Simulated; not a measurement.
Level: PBE, no spin polarisation; 420 eV; 7×7×7 Γ-centred mesh; fermi-dirac occupations (width 0.1 eV); the program, fixed geometry.

Computed maps in the lattice plane spanned by b (left to right, 5.04 Å, 15 points from zero) and c (bottom to top, 5.04 Å, 15 points from zero), 90° apart, at height 0.000 along a. The fields are smooth PAW ones with compensation charges, not the true ones near nuclei.

Valence density. Digits on a logarithmic scale: 0 up to 0.03 e/Å³, each further digit a factor of 1.6, 9 from 1.3 e/Å³ up:
```
999766788766799
998667999976689
876668999986667
665569999996556
655557999975555
665556899865556
666555677655566
666555677655566
665556899865556
655557999975555
665569999996556
876668999986667
998667999976689
999766788766799
999866666666899
```

The cell is Nb3Ir. Which atoms lie within 0.2 Å of this plane, and where (fractions of b and c)?

Ir at (0.00, 0.00), Nb at (0.50, 0.75), Nb at (0.50, 0.25). The whole cell:
```yaml
crystal:
  lattice:
    - [5.03505, 0.00000, 0.00000]
    - [0.00000, 5.03505, 0.00000]
    - [0.00000, 0.00000, 5.03505]
  atoms:
    - { symbol: Ir, position: [0.00000, 0.00000, 0.00000] }
    - { symbol: Ir, position: [0.50000, 0.50000, 0.50000] }
    - { symbol: Nb, position: [0.25000, 0.00000, 0.50000] }
    - { symbol: Nb, position: [0.50000, 0.75000, 0.00000] }
    - { symbol: Nb, position: [0.75000, 0.00000, 0.50000] }
    - { symbol: Nb, position: [0.50000, 0.25000, 0.00000] }
    - { symbol: Nb, position: [0.00000, 0.50000, 0.75000] }
    - { symbol: Nb, position: [0.00000, 0.50000, 0.25000] }
```

Origin: a known structure type with other elements, at an estimated volume, so it need not be a known compound. Caveats: atoms or cell far from equilibrium.

Time and hardware: the run behind this (8 atoms in its input) took 74 s (wall time) on one thread (processor not recorded). The program was a development build.
